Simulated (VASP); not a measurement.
Wanted: the native input for a VASP 6.6.1 run.

```yaml
Task: single point
Functional: PBE
Dispersion: D3(BJ)
Potentials_or_basis: VASP PAW PBE potentials, release 64 (Ta_pv, S)
Cutoff: 520 eV
k_mesh: 12 × 12 × 1
Occupations: gaussian, width 0.1 eV
Spin: no spin polarisation
Dipole_correction: yes
Further_INCAR_settings: ALGO = Fast; EDIFF = 1e-06; NBANDS = 32
```

The structure of TaS2 lies in POSCAR:

```
TaS2
1.0
    3.3438574903      0.0000000000      0.0000000000
   -1.6719287451      2.8958655332      0.0000000000
    0.0000000000      0.0000000000     23.6691225099
Ta S
2 4
Direct
    0.0000000000      0.0000000000      0.2552811421
    1.0000000000      1.0000000000      0.5246008540
    0.3333333333      0.6666666667      0.3204411677
    0.6666666667      0.3333333333      0.1901211166
    0.6666666667      0.3333333333      0.5897608796
    0.3333333333      0.6666666667      0.4594408285
```

The cell was built by a generator and needn't be a form met in nature.

The cell isn't the ideal one: upper layer slid by (0/6, 0/6) of the cell.

These files were run (other wordings do the same):

INCAR

```
SYSTEM = TaS2
  PREC = Accurate
  ENCUT = 520
  EDIFF = 1E-6
  ISMEAR = 0
  SIGMA = 0.1
  LREAL = .False.
  LASPH = .True.
  NELM = 100
  ALGO = Fast
  ISIF = 2
  LWAVE = .False.
  LCHARG = .False.
  LDIPOL = .True.
  IDIPOL = 3
  DIPOL = 0.5 0.5 0.390
  GGA = PE
  IVDW = 12
  NBANDS = 32
```

KPOINTS

```
regular mesh
0
Gamma
  12 12 1
  0 0 0
```

Potentials or basis: VASP PAW PBE potentials, release 64 (Ta_pv, S).

The run is started by

```bash
$ cat potpaw_PBE.64/Ta_pv/POTCAR potpaw_PBE.64/S/POTCAR > POTCAR
$ mpirun -np 1 vasp_std > vasp.out
```

It gave:

```yaml
Largest_force: 0.119 eV/Å
Band_gap_on_the_k_mesh: none (metal or under the smearing width)
Dispersion_energy_per_atom: -0.330 eV
```

Run time: 2 min on 1 thread of Intel(R) Xeon(R) 6975P-C (Granite Rapids), with other jobs on the host, peak memory 0.43 GiB.
